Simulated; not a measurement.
**Relaxing cadmium (omega (AlB2-type))**

Level of theory: DFT, RPBE, plane waves (420 eV) with PAW, scalar-relativistic. The PAW files were generated under PBE, with cores re-solved for the functional.

k-point mesh 7×7×10, Fermi-Dirac smearing 0.1 eV, no spin polarisation. Cell and atoms relax.

Starting structure:

```yaml
crystal:
  lattice:
    - [4.959407163, 0.0, 0.0]
    - [-2.4797035815, 4.2949725909, 0.0]
    - [0.0, 0.0, 3.0401165909]
  atoms:
    - { symbol: Cd, position: [0.0, 0.0, 0.0] }
    - { symbol: Cd, position: [0.3333333333, 0.6666666667, 0.5] }
    - { symbol: Cd, position: [0.6666666667, 0.3333333333, 0.5] }
hamiltonian:
  xc: rpbe
  pseudopotentials:
    kind: paw
    paw:
      Cd: "pseudopotentials/Cd.paw"
basis:
  ecutwfc: 420
  fft_grid_basis: typed
kpoints:
  mp_grid: { grid: [7, 7, 10], shift: [0, 0, 0] }
magnetization:
  spin_polarized: false
scf:
  occupations: { method: fermi_dirac, width: 0.1 }
relax:
  max_steps: 60
  f_tol: 0.01
  cell: {}
output:
  write_density: true
  write_potential: true
  elf: true
  volumetric_format: npy
```

Question: What cell does the relaxation end in?

Answer: P6/mmm with a = 5.259 Å, c = 3.174 Å (c/a = 0.604); 25.34 Å³ per atom against 21.59 at the start (17.4 %).

Question: How much energy does the relaxation gain?

Answer: 69.1 meV per atom.

Path of the relaxation (the plane waves are chosen anew near the end, which can shift the energy a little):

| step | E − E(final) (meV/atom) | V (Å³/atom) | P (GPa) | max force (eV/Å) |
| --- | --- | --- | --- | --- |
| 0 | 69.11 | 21.585 | 7.10 | 0.000 |
| 1 | 2.10 | 24.815 | 0.62 | 0.000 |
| 2 | 1.20 | 25.170 | 0.20 | 0.000 |
| 3 | 1.09 | 25.349 | 0.00 | 0.000 |
| 4 | 1.08 | 25.362 | -0.02 | 0.000 |
| 5 | 0.01 | 25.362 | -0.02 | 0.000 |
| 6 | -0.01 | 25.340 | 0.00 | 0.000 |
| 7 | 0.00 | 25.340 | 0.00 | 0.000 |

Timing: the RPBE relaxation behind this (3 atoms in its input) took 11 s of wall time on 2 threads of Intel Xeon 6975P-C (Granite Rapids). The host was shared, so the time is rough. The program was a development build.
